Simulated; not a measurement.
Energy ranking of W2Br3 structures

Level of theory: DFT PBE, scalar-relativistic, plane waves, PAW. All cells share a 420 eV cutoff and Γ-centred k meshes spaced at most about 0.3 Å⁻¹ (about 0.25 or finer for metals, 2π included). Spin is collinear in cells that carry moments; the others ran without spin or lost their moments.

Energies over the elements count from the elements' standard structures at the same level, with no fitted energy shifts. The references include crystalline Br.

These are static total energies at zero pressure. Larger cells and other orderings weren't all tried, so the list isn't exhaustive. No dispersion correction is applied, so the spacing and binding between layers, chains or molecules are poorly described (P4mm), and this can change margins and order among such cells. These runs have no spin–orbit coupling, which can matter for W. In C2, R-3m, P6/mmm at 37.0 Å³/atom, P6/mmm at 30.7 Å³/atom an odd number of electrons in the primitive cell allows no gap without spin; a larger cell or a magnetic state could open one. A magnetic state wasn't ruled out in cells without spin, among them C2, R-3m, P6/mmm at 37.0 Å³/atom, P6/mmm at 30.7 Å³/atom. The reference form of Br is held partly by dispersion forces, which this level lacks. The magnetic state reached may not be the lowest.

Invented guesses were relaxed alike, and ends that match in structure, energy and magnetic state were merged. ΔE counts from the first row. Coordination counts Br atoms around W (those within 1.25 times the shortest such distance or 1.15 times the sum of covalent radii, 1.27 where that leaves under three; a plus sign parts nearer from farther groups; the shortest distance is added where it exceeds 1.18 times the sum of covalent radii; a slash parts the counts of unlike sites). The ends were matched against large subsets of the Crystallography Open Database and the Materials Project, so a missing match doesn't prove that a structure is unreported.

| # | reached from | type and space group | atoms | Å³/atom | coordination | ΔE (meV/atom) | gap on mesh (eV) | moments | in databases |
| --- | --- | --- | --- | --- | --- | --- | --- | --- | --- |
| 1 | a relaxed cell, shaken at random and relaxed again | C2 (No. 5) | 5 | 26.0 | W 3 | 0 | 0.00 | none | no match |
| 2 | a relaxed cell, shaken at random and relaxed again | Pmm2 (No. 25) | 10 | 26.4 | W 2+1/3 | 390 | 0.00 | none | no match |
| 3 | Br2Cl3 type (R-3m) | R-3m (No. 166) | 5 | 45.2 | W 3 | 466 | 0.00 | none | no match |
| 4 | Cu3Te2 type (P4mm) | P4mm (No. 99) | 5 | 27.0 | W 5/8 | 890 | 0.00 | parallel, 1.6 μB, with smaller opposite ones on W | no match |
| 5 | random cell | P6/mmm (No. 191) | 5 | 37.0 | W 3 | 971 | 0.00 | none | no match |
| 6 | Mg3P2 type (Pn-3m) | Pn-3m (No. 224) | 10 | 23.4 | W 6 | 1207 | 0.00 | parallel, 1.0 μB | no match |
| 7 | random cell | Pm-3m (No. 221) | 5 | 28.9 | W 6/12 from 3.7 Å | 1431 | 0.00 | opposed, unequal moments (W +4.4, W -2.0 μB) | no match |
| 8 | random cell | P6/mmm (No. 191) | 5 | 30.7 | W 6 | 1566 | 0.00 | none | no match |

The lowest: Space group C2 (No. 5), monoclinic, a = 10.065 Å, b = 7.386 Å, c = 3.544 Å, β = 99.7°. W has 1 W at 2.39 Å, 2 Br at 2.53–2.58 Å, 1 W at 2.54 Å and 1 Br at 2.75 Å; Br on a site of symmetry 2 has 2 W at 2.58 Å; around Br on a site of symmetry 1 lie 1 W at 2.53 Å and 1 W at 2.75 Å. Its energy over the elements is +0.18 eV/atom. It can't be a ground state, since the elements alone are lower. An observed structure of this formula, if there is one, may be missing.

```yaml
crystal:
  lattice:
    - [5.03261, -3.69286, 0.00000]
    - [5.03261, 3.69286, 0.00000]
    - [-0.59753, 0.00000, 3.49347]
  atoms:
    - { symbol: W, position: [0.87882, 0.94876, 0.19437] }
    - { symbol: W, position: [0.05124, 0.12119, 0.80563] }
    - { symbol: Br, position: [0.26904, 0.73096, 0.50000] }
    - { symbol: Br, position: [0.83813, 0.53769, 0.85773] }
    - { symbol: Br, position: [0.46231, 0.16187, 0.14227] }
```

The second: Space group Pmm2 (No. 25), orthorhombic, a = 3.144 Å, b = 12.870 Å, c = 6.513 Å. Around W on its first site lie 1 W at 2.37 Å, 2 Br at 2.46–2.59 Å and 1 Br at 2.76 Å; W on its second site is surrounded by 1 W at 2.37 Å, 2 Br at 2.50–2.51 Å and 1 Br at 2.75 Å; Br on a site of symmetry m is surrounded by 2 W at 2.50–2.59 Å; around Br on a second site of symmetry m lie 1 W at 2.46 Å and 1 W at 2.75 Å; 2 more sites not described. Counting Br atoms around W, the first has W 3 and the second has W 2+1/3. Shaken at random and relaxed again, row 3 falls into row 1, 0.47 eV/atom lower, so it is a saddle point or a shallow minimum. Shaken at random and relaxed again, row 5 falls into row 2, 0.58 eV/atom lower, so it is a saddle point or a shallow minimum. Cells without such a test can be saddle points.

```cif
data_structure
_symmetry_space_group_name_H-M 'P 1'
_symmetry_Int_Tables_number 1
_cell_length_a 3.1445
_cell_length_b 12.8697
_cell_length_c 6.5126
_cell_angle_alpha 90.000
_cell_angle_beta 90.000
_cell_angle_gamma 90.000
_cell_volume 263.56
loop_
_atom_site_label
_atom_site_type_symbol
_atom_site_fract_x
_atom_site_fract_y
_atom_site_fract_z
_atom_site_occupancy
W1 W 0.50000 0.70571 0.42783 1
W2 W 0.50000 0.18396 0.13636 1
W3 W 0.50000 0.81603 0.13636 1
W4 W 0.50000 0.29429 0.42783 1
Br1 Br 0.50000 0.62503 0.06427 1
Br2 Br 0.50000 0.17019 0.71529 1
Br3 Br 0.50000 0.50000 0.55004 1
Br4 Br 0.50000 0.00000 0.26238 1
Br5 Br 0.50000 0.82981 0.71529 1
Br6 Br 0.50000 0.37497 0.06427 1
```

Some candidate types were left out of the draw beforehand, so a known form may be missing.
